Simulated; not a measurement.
# Mg started midway between two neighbours in cubic perovskite KNbO3, 41 atoms, charge 0

Theory: DFT, PBEsol, PAW, plane waves.

Command:

```sh
dft run in.yaml --threads 7 --pin off --max-ram 13300MiB --runs-dir r --events-out ev --progress --plain
```

The input less its lattice and atoms (starting moments on atoms near the defect: 2 μB in all):

```yaml
crystal:
  symmetry: { detect: false }
kpoints:
  mp_grid: { grid: [1, 1, 1], shift: [0.25, 0.25, 0.25] }
hamiltonian:
  xc: pbesol
magnetization:
  spin_polarized: true
scf:
  occupations: { method: fermi_dirac, width: 0.01 }
relax:
  f_tol: 0.03
  max_steps: 80
  escape_saddle: false
  adjacent_minimum: "off"
output:
  forces: true
  eigenvalues: true
  populations: true
```

Start:

```xyz
41
Lattice="7.9730 0.0000 0.0000 0.0000 7.9730 0.0000 0.0000 0.0000 7.9730" Properties=species:S:1:pos:R:3 pbc="T T T"
K     0.0004    0.0097    7.9588
K     0.0299    0.0090    3.9824
K     7.9575    4.0122    7.9646
K     7.9491    3.9756    3.9758
K     3.9862    7.9498    7.9648
K     3.9854    7.9618    3.9813
K     3.9680    3.9802    0.0138
K     4.7746    4.7509    3.9760
Nb    1.9769    1.9696    1.9464
Nb    1.9861    2.0120    5.9510
Nb    1.9685    5.9829    1.9839
Nb    2.0242    5.9799    5.9559
Nb    5.9625    1.9969    1.9546
Nb    5.9563    1.9952    5.9844
Nb    5.9902    5.9712    1.9870
Nb    5.9851    5.9613    5.9499
O     1.9993    1.9842    0.0188
O     1.2205    1.2173    3.9845
O     2.0090    5.9734    0.0066
O     2.0044    5.9989    3.9792
O     5.9768    2.0071    0.0052
O     5.9914    1.9930    3.9752
O     5.9819    5.9802    0.0255
O     5.9921    5.9862    3.9798
O     7.9468    2.0192    2.0034
O     7.9701    1.9662    5.9603
O     7.9593    5.9827    1.9998
O     0.0116    6.0122    5.9954
O     4.0224    1.9904    1.9794
O     3.9904    1.9634    5.9666
O     3.9854    5.9771    1.9565
O     4.0104    5.9288    5.9761
O     2.0242    0.0080    2.0023
O     1.9851    0.0211    5.9840
O     1.9973    4.0116    1.9921
O     1.9891    3.9733    5.9712
O     5.9656    0.0078    1.9946
O     5.9864    7.9624    6.0001
O     6.0003    3.9817    2.0030
O     5.9933    4.0054    5.9723
Mg    2.9672    2.9958    3.9567
```

Steps:

```json
{"step": "start", "energy less the first (eV)": "0.000", "largest force component (eV/Å)": "12.040"}
{"step": "1", "energy less the first (eV)": "-6.528", "largest force component (eV/Å)": "7.903"}
{"step": "2", "energy less the first (eV)": "-9.521", "largest force component (eV/Å)": "4.393"}
{"step": "3", "energy less the first (eV)": "-11.266", "largest force component (eV/Å)": "2.334"}
{"step": "4", "energy less the first (eV)": "-11.766", "largest force component (eV/Å)": "0.539"}
{"step": "5", "energy less the first (eV)": "-11.837", "largest force component (eV/Å)": "0.365"}
{"step": "6", "energy less the first (eV)": "-11.841", "largest force component (eV/Å)": "0.278"}
{"step": "7", "energy less the first (eV)": "-11.848", "largest force component (eV/Å)": "0.052"}
{"step": "8", "energy less the first (eV)": "-11.849", "largest force component (eV/Å)": "0.034"}
{"step": "9", "energy less the first (eV)": "-11.849", "largest force component (eV/Å)": "0.039"}
{"step": "10", "energy less the first (eV)": "-11.849", "largest force component (eV/Å)": "0.018"}
{"step": "11", "energy less the first (eV)": "-11.850", "largest force component (eV/Å)": "0.037"}
{"step": "12", "energy less the first (eV)": "-11.851", "largest force component (eV/Å)": "0.171"}
{"step": "13", "energy less the first (eV)": "-11.853", "largest force component (eV/Å)": "0.108"}
{"step": "14", "energy less the first (eV)": "-11.875", "largest force component (eV/Å)": "0.272"}
{"step": "15", "energy less the first (eV)": "-11.888", "largest force component (eV/Å)": "0.310"}
{"step": "16", "energy less the first (eV)": "-11.963", "largest force component (eV/Å)": "0.451"}
{"step": "17", "energy less the first (eV)": "-12.045", "largest force component (eV/Å)": "0.600"}
{"step": "18", "energy less the first (eV)": "-12.251", "largest force component (eV/Å)": "0.642"}
{"step": "19", "energy less the first (eV)": "-12.534", "largest force component (eV/Å)": "0.569"}
{"step": "20", "energy less the first (eV)": "-12.708", "largest force component (eV/Å)": "0.965"}
{"step": "21", "energy less the first (eV)": "-12.981", "largest force component (eV/Å)": "0.182"}
{"step": "22", "energy less the first (eV)": "-12.987", "largest force component (eV/Å)": "0.133"}
{"step": "23", "energy less the first (eV)": "-12.992", "largest force component (eV/Å)": "0.069"}
{"step": "24", "energy less the first (eV)": "-12.992", "largest force component (eV/Å)": "0.022"}
```

A structure on the way, about -9.52 eV from the start:

```
K Nb O Mg
1.0
     7.97296    0.00000    0.00000
     0.00000    7.97296    0.00000
     0.00000    0.00000    7.97296
K Nb O Mg
8 8 24 1
Direct
  0.99990 0.00089 0.99784
  0.99870 0.99774 0.49919
  0.99855 0.50255 0.99871
  0.99538 0.49865 0.49852
  0.50022 0.99732 0.99890
  0.50050 0.99689 0.49875
  0.49806 0.49959 0.00130
  0.57723 0.57462 0.49832
  0.23596 0.23619 0.23703
  0.23647 0.23872 0.75575
  0.25018 0.74894 0.24788
  0.25312 0.75035 0.74853
  0.74794 0.25081 0.24709
  0.74769 0.24998 0.74891
  0.75501 0.75500 0.24194
  0.75693 0.75396 0.75391
  0.25284 0.25168 0.99970
  0.18742 0.18735 0.50089
  0.25170 0.74595 0.00025
  0.25375 0.74838 0.50009
  0.74595 0.25215 0.99984
  0.74719 0.25258 0.50009
  0.75162 0.75075 0.00100
  0.75840 0.75797 0.50064
  0.99474 0.25412 0.24384
  0.99388 0.25008 0.75578
  0.00151 0.75034 0.24973
  0.00305 0.75169 0.75218
  0.49620 0.25280 0.25782
  0.49485 0.25028 0.73912
  0.50271 0.75051 0.24677
  0.50377 0.74645 0.75041
  0.25461 0.99586 0.24401
  0.25263 0.99498 0.75725
  0.25289 0.49574 0.25989
  0.25171 0.49315 0.73862
  0.74859 0.00201 0.24914
  0.74933 0.00072 0.75300
  0.75278 0.50298 0.24993
  0.75256 0.50344 0.75020
  0.37590 0.37956 0.49539
```

End:

```
K Nb O Mg
1.0
     7.97296    0.00000    0.00000
     0.00000    7.97296    0.00000
     0.00000    0.00000    7.97296
K Nb O Mg
8 8 24 1
Direct
  0.99929 0.99657 0.99899
  0.00166 0.99657 0.49925
  0.00151 0.49659 0.99922
  0.94890 0.49332 0.49816
  0.50689 0.99714 0.99937
  0.50462 0.99722 0.49931
  0.50480 0.49737 0.99919
  0.55767 0.50099 0.50011
  0.24730 0.24031 0.24258
  0.24629 0.24098 0.75509
  0.26005 0.75275 0.24334
  0.25838 0.75336 0.75583
  0.74690 0.24538 0.24455
  0.74601 0.24321 0.74995
  0.76030 0.75080 0.24839
  0.75873 0.74861 0.75383
  0.25357 0.24647 0.99993
  0.25382 0.25439 0.50021
  0.25320 0.74720 0.99852
  0.25290 0.73929 0.49830
  0.75401 0.24450 0.00000
  0.75249 0.24358 0.50040
  0.75264 0.74920 0.99850
  0.75429 0.75025 0.49809
  0.00442 0.24624 0.25108
  0.00455 0.24690 0.75071
  0.00364 0.74571 0.24700
  0.00400 0.74713 0.74752
  0.50261 0.24687 0.25110
  0.50297 0.24830 0.75145
  0.50209 0.74691 0.24782
  0.50225 0.74755 0.74748
  0.25272 0.99662 0.24885
  0.25396 0.99712 0.74961
  0.25297 0.49671 0.25683
  0.25356 0.49709 0.74156
  0.75336 0.99688 0.24730
  0.75309 0.99699 0.75116
  0.75256 0.49667 0.24631
  0.75410 0.49709 0.75209
  0.25336 0.49687 0.49918
```

The calculation finished and met its thresholds.

Time: 3.8 min of wall time on 7 threads of a Neoverse-V2 processor, on a host shared with other runs; peak host memory 1.6 GiB.

Problem. How much energy did the relaxation gain, and which atom moved most?

Solution. 12.99 eV in 24 steps, from a start with small random displacements (neighbours that lie too close to an added atom are first pushed off) (the gain also holds any tilting of the ideal host); atom 41 (Mg) moved 1.35 Å, the median atom 0.06 Å (drift of the whole cell removed).

The moment started at 2 μB and ended at 0.0 μB; no other spin state is shown. The program warned that the state may not be the lowest. The one k point has no symmetry partners, which can distort the end along one axis.
